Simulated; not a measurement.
`CC(C)[O][GeH]` → `[GeH2]` + `CC(C)=O` at 600 K and 1 bar (β-hydride elimination).

Gas-phase electronic energies from the program, PBE0-D4/def2-TZVP geometries. CCSD(T)/CBS adds triple-zeta CCSD(T) − MP2 to the extrapolated MP2 energy (def2 sets, frozen cores). For Ge outer-core shells are correlated without core-valence functions, which leaves a few kJ/mol of doubt a bond. Scalar relativity is left out up to krypton. Each species was taken in one conformer, which may not be the lowest.

```
        species  CCSD(T)/CBS energy (Eh)  H − E (kJ/mol)  S (J/(mol·K))
`CC(C)[O][GeH]`              -2270.25202           339.6          452.8
       `[GeH2]`              -2077.24753            50.4          247.2
      `CC(C)=O`               -192.94016           267.8          372.0
```

H − E and S are ideal-gas, rigid-rotor, harmonic terms from PBE0-D4/def2-TZVP, for one conformer and one mirror image of each species. 1 Eh = 2625.50 kJ/mol, R = 8.31446 J/(mol·K).

By hand: ΔE, ΔH, ΔS and ΔG.

ΔE = (-2077.24753) + (-192.94016) − (-2270.25202) = 0.06433 Eh = 168.9 kJ/mol. Δ(H − E) = 50.4 + 267.8 − 339.6 = -21.4, so ΔH = 147.5 kJ/mol. ΔS = 247.2 + 372.0 − 452.8 = 166.4 J/(mol·K). ΔG = 147.5 − 600 × (166.4)/1000 = 47.7 kJ/mol.

By hand: the equilibrium constant, and the temperature at which ΔG would vanish if ΔH and ΔS stayed fixed.

log₁₀ K = −ΔG/(RT ln 10) = -4.2. ΔG = 0 at ΔH/ΔS = 886 K.

The number of gas molecules changes by +1, which sets the sign of ΔS. A doubt of 5 kJ/mol in ΔE shifts log₁₀ K by 0.4 here. Other conformers and mirror images would add mixing entropy, several J/(mol·K) or more a flexible species. Modes under 60 cm⁻¹, often nearly free rotors, make the harmonic entropy too high. These are equilibria of isolated gas molecules and say nothing of rates. Largest T1 diagnostic: 0.015 (customary marks: 0.02 for closed shells, 0.045 for open ones).

Wall times of runs on species here (3 to 13 atoms): PBE0-D4/def2-TZVP relaxation (3 runs), 2.7 to 79 s each; PBE0-D4/def2-TZVP vibrational analysis (3 runs), 3 s to 5.9 min each. They ran on 2 to 4 threads of AMD EPYC 7R43 (where recorded). Some hosts were shared with other jobs. The program was a development build.
